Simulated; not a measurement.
The elements of this relaxed trial crystal are hidden behind letters.

```
lattice vectors (Å)
   1.4566    0.8410    6.1898
  -1.4566    0.8410    6.1898
   0.0000   -1.6820    6.1898
fractional positions
X 0.2359 0.2359 0.2359
X 0.7641 0.7641 0.7641
Z 0.0000 0.0000 0.0000
Q 0.5000 0.5000 0.5000
```

Method: DFT PBE, scalar-relativistic, plane waves, PAW. Settings of the last relaxation (4-atom cell): 420 eV, 12×12×12 k points, Gaussian smearing of 0.10 eV, collinear spin.

* Space group: R-3m (No. 166)
* Conventional cell: a = 2.913 Å, c = 18.569 Å
* Volume per atom: 11.37 Å³
* Density: 7.52 g/cm³
* Energy over the elements: −0.20 eV/atom
* Gap on the 12×12×12 mesh of the 4-atom cell: 0 eV (a metal)
* Net moment per atom: 0.36 μB

Energies are uncorrected and count from the elements' standard states at the same level.

**Question.** X is a d-block element of period 4, Z is a p-block element of period 4 and Q is a p-block element of period 2. Which elements are they?

**Answer.** X = Ni, Z = Ge, Q = O, so the formula is Ni2GeO. Density times volume gives a mean mass of 7.52 × 11.37/1.6605 = 51.5 u per atom, and this set has 51.5 u. Ni is surrounded by 3 O at 2.12 Å and 3 Ge at 2.47 Å; Ge is surrounded by 6 Ni at 2.47 Å and 6 Ge at 2.91 Å; O is surrounded by 6 Ni at 2.12 Å. Other sets within the hints have nearly the same mass, so mass alone doesn't settle it; this one was computed.

No Hubbard U is applied to the 3d shell of Ni. The magnetic state reached may not be the lowest. A structure relaxed within its symmetry needn't be a true minimum. Another cell of the same search, in P1, lies 101 meV/atom lower, so this cell isn't the stable form at this level.

Run times: 3 of the runs behind this (PBE cell relaxation; inputs of 4 to 8 atoms) took 19 s to 5.9 min of wall time each, on one thread of Intel Xeon 6975P-C (Granite Rapids). Launch command: `dft run input.yaml --threads 1 --pin off --max-ram 2560MiB --backend cpu --events-out ev --progress --plain --runs-dir out`. The hosts were shared with other jobs. The program was a development build.
